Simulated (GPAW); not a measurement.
Crystal: CsRe.

```
Cs Re
1.0
     0.00000    3.42230    3.42230
     3.42230    0.00000    3.42230
     3.42230    3.42230    0.00000
Cs Re
1 1
Cartesian
  1.7112 1.7112 1.7112
  3.4223 3.4223 3.4223
```

The cell was built by a generator and needn't be a form met in nature.

Base run:

```yaml
Program: GPAW 26.7.0
Functional: PBEsol
Potentials_or_basis: PAW data sets generated in the run's folder for this functional
Cutoff: 600 eV
Basis: pw
k_mesh: 7 × 7 × 7
Occupations: fermi-dirac, width 0.05 eV
Spin: no spin polarisation
```

Its results: pressure -3.2 GPa.

**Question.** The run is repeated on the same cell with these changes: functional from PBEsol to PBE; potentials or basis from PAW data sets generated in the run's folder for this functional to GPAW PAW data sets (gpaw-data 1.2.1). What comes out?

**Answer.** Pressure -1.1 GPa.

Wall-clock times with 2 atoms in the input: PBE band structure, 1.7 min; PBEsol band structure, 1.7 min. They ran on one thread of Arm Neoverse V2. The times give a sense of scale, and aren't a controlled comparison. The hosts were shared, so the times are rough.
